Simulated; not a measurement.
Level of theory: DFT PBE, scalar-relativistic, plane waves, PAW. Cutoff 420 eV, Γ-centred meshes of about 0.25 Å⁻¹ or finer for metals and 0.3 Å⁻¹ for insulators (2π included), Gaussian smearing. Collinear spin where magnetic atoms keep a moment.

Structures of MnBr₄, relaxed with PBE:

A. (ferromagnetic moments up to 3.0 μB)

```cif
data_structure
_symmetry_space_group_name_H-M 'Cmmm'
_symmetry_Int_Tables_number 65
_cell_length_a 8.6439
_cell_length_b 10.5643
_cell_length_c 3.5952
_cell_angle_alpha 90.000
_cell_angle_beta 90.000
_cell_angle_gamma 90.000
_cell_volume 328.30
loop_
_atom_site_label
_atom_site_type_symbol
_atom_site_symmetry_multiplicity
_atom_site_Wyckoff_symbol
_atom_site_fract_x
_atom_site_fract_y
_atom_site_fract_z
_atom_site_occupancy
Mn1 Mn 2 c 0.50000 0.00000 0.50000 1
Br1 Br 4 h 0.77627 0.00000 0.50000 1
Br2 Br 4 i 0.50000 0.83412 0.00000 1
```

B. (ferromagnetic moments up to 2.7 μB)

```cif
data_structure
_symmetry_space_group_name_H-M 'P-43m'
_symmetry_Int_Tables_number 215
_cell_length_a 5.9761
_cell_length_b 5.9761
_cell_length_c 5.9761
_cell_angle_alpha 90.000
_cell_angle_beta 90.000
_cell_angle_gamma 90.000
_cell_volume 213.43
loop_
_atom_site_label
_atom_site_type_symbol
_atom_site_symmetry_multiplicity
_atom_site_Wyckoff_symbol
_atom_site_fract_x
_atom_site_fract_y
_atom_site_fract_z
_atom_site_occupancy
Mn1 Mn 1 a 0.00000 0.00000 0.00000 1
Br1 Br 4 e 0.21949 0.21949 0.21949 1
```

With PBE the energies per atom relative to A are: B +33 meV.

Question: What do the differences become with r2SCAN (500 eV) at these PBE geometries?

Answer: The order stays A < B.

```csv
cell,group,"coarse PBE screen (meV/atom, to 10)","PBE, fine mesh (meV/atom)",r2SCAN at the PBE cell (meV/atom),r2SCAN pressure (GPa),gap PBE (eV),gap r2SCAN (eV)
A,Cmmm,0,0,0,0.0,0.00,0.00
B,P-43m,20,33,96,-0.2,0.00,0.00
```

Energies count from A, gaps are read on the mesh, and pressure is positive in compression.

No dispersion correction is applied, so the spacing and binding between layers, chains or molecules are poorly described (Cmmm, P-43m), and this can change margins and order among such cells. No Hubbard U is applied to the open shell of Mn. In such compounds a missing gap is often an artefact of a semilocal functional without U, since the open shell pins the Fermi level. Cells relaxed within their symmetry can be saddle points.

Wall times with 5 atoms in the input, where recorded: PBE cell relaxation (2 runs), 30 to 55 s each on 1 to 4 threads; r2SCAN single point (2 runs), 85 s to 3.1 min each on one thread. They ran on Arm Neoverse V2. Launch command of the longest: `dft run input.yaml --threads 1 --pin off --max-ram 2560MiB --backend cpu --events-out ev --progress --plain --runs-dir out`. Each time covers all that its run computed. The hosts were shared with other jobs. The program was a development build.
